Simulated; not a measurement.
Level of theory: DFT PBE, scalar-relativistic, plane waves, PAW. Settings: cutoff 420 eV, Γ-centred meshes spaced at most about 0.3 Å⁻¹, and about 0.25 Å⁻¹ or finer for metals (2π included), Gaussian smearing. No spin polarisation.

Temperature and zero-point effects are left out.

Compare these two cells of LiBe4, each relaxed at this level.

A.

```
Li Be
1.0
     0.00000    1.78745    9.41916
     1.30284    0.00000    9.41916
     1.30284    1.78745    0.00000
Li Be
1 4
Cartesian
  0.0000 0.0000 0.0000
  1.3028 1.7874 7.3473
  1.3028 1.7874 15.0084
  1.3028 1.7874 3.8299
  1.3028 1.7874 11.4910
```

B.

```
Li Be
1.0
    -1.25067    1.25067    7.22247
     1.25067   -1.25067    7.22247
     1.25067    1.25067   -7.22247
Li Be
1 4
Direct
  0.00000 0.00000 0.00000
  0.37940 0.37940 0.00000
  0.79385 0.79385 0.00000
  0.20615 0.20615 0.00000
  0.62060 0.62060 0.00000
```

Question: Which form is favoured at zero pressure, and by what margin per atom?

Answer: B is lower, by 14 meV/atom. A has Li and Be ordered on bcc sites, space group Fmmm (No. 69), 8.8 Å³/atom and no gap on its mesh; B has space group I4/mmm (No. 139), 9.0 Å³/atom and no gap. Counting all near atoms (those within 1.25 times the shortest distance at each site; a plus sign parts nearer from farther groups; a slash parts the counts of unlike sites), A has Li 4+10, Be 6+6/8+6 and B has Li 12+2, Be 4+9/8+5. Even the lower one lies +0.12 eV/atom against the reference forms of the elements (uncorrected), so neither is stable at this level. Both come from invented guesses. The lowest form computed isn't among them: it has Li and Be ordered on bcc sites, space group R-3m (No. 166), 8.6 Å³/atom and lies 21 meV/atom below the best shown.

The k mesh leaves some 4 meV/atom of noise in the energy of each metallic cell. Cells relaxed within their symmetry can be saddle points. Some candidate types were left out of the draw beforehand, so a known form may be missing.
